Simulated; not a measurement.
Level of theory: DFT PBE, scalar-relativistic, plane waves, PAW. Settings: cutoff 420 eV, Γ-centred meshes spaced at most about 0.3 Å⁻¹, and about 0.25 Å⁻¹ or finer for metals (2π included), Gaussian smearing. No spin polarisation.

Temperature and zero-point effects are left out.

Compare these two cells of CuNiIN₂, each relaxed at this level.

A.

```xyz
10
Lattice="-2.5208 2.5208 7.0651 2.5208 -2.5208 7.0651 2.5208 2.5208 -7.0651" Properties=species:S:1:pos:R:3 pbc="T T T"
Cu    0.0000    0.0000    7.0651
Cu    0.0000    0.0000    0.0000
Ni    0.0000    0.0000   10.5976
Ni    0.0000    0.0000    3.5325
I     0.0000    2.5208    3.5325
I     2.5208    0.0000    3.5325
N    -0.4166    2.1042    7.0651
N     0.4166    2.1042    0.0000
N     2.9373    0.4166    0.0000
N     2.1042    0.4166    7.0651
```

B.

```xyz
5
Lattice="3.2181 0.0000 0.0000 -1.6090 2.7869 0.0000 0.0000 0.0000 10.4149" Properties=species:S:1:pos:R:3 pbc="T T T"
Cu    0.0000    0.0000    6.3798
Ni    0.0000    1.8580    4.3428
I     1.6090    0.9290   10.3081
N     0.0000    0.0000    3.9649
N     0.0000    1.8580    6.2492
```

Question: Which form is favoured at zero pressure, and by what margin per atom?

Answer: A is lower, by 291 meV/atom. A has space group I4/mcm (No. 140), 18.0 Å³/atom and no gap on its mesh; B has space group P3m1 (No. 156), 18.7 Å³/atom and no gap. Counting I or N atoms around Cu and Ni (for each partner element, those within 1.25 times its shortest distance or 1.15 times the sum of covalent radii, where it is the nearest in units of that sum or under 1.3), A has Cu 4, Ni 4 and B has Cu 3, Ni 4. A holds N–N pairs (shortest 1.18 Å); in B the shortest N–N distance is 2.94 Å. Even the lower one lies +0.48 eV/atom against the reference forms of the elements (uncorrected), so neither is stable at this level. In A, Cu has 4 N at 2.15 Å; Ni is surrounded by 4 I at 2.52 Å; I is surrounded by 4 Ni at 2.52 Å; around N lie 1 N at 1.18 Å and 2 Cu at 2.15 Å. In B, Cu has 3 N at 1.86 Å, 1 N at 2.41 Å and 3 Ni at 2.76 Å; around Ni lie 4 N at 1.90–1.91 Å and 3 Cu at 2.76 Å; I has 6 I at 3.22 Å; around N on its first site lie 3 Ni at 1.90 Å; 1 more site not described. Both come from invented guesses.

No dispersion correction is applied, so the spacing and binding between layers, chains or molecules are poorly described (I4/mcm, P3m1), and this can change margins and order among such cells. These runs have no spin–orbit coupling, which can matter for I. A magnetic state wasn't ruled out in cells without spin, among them I4/mcm, P3m1. No Hubbard U is applied to the 3d shell of Cu and Ni. Cells relaxed within their symmetry can be saddle points.
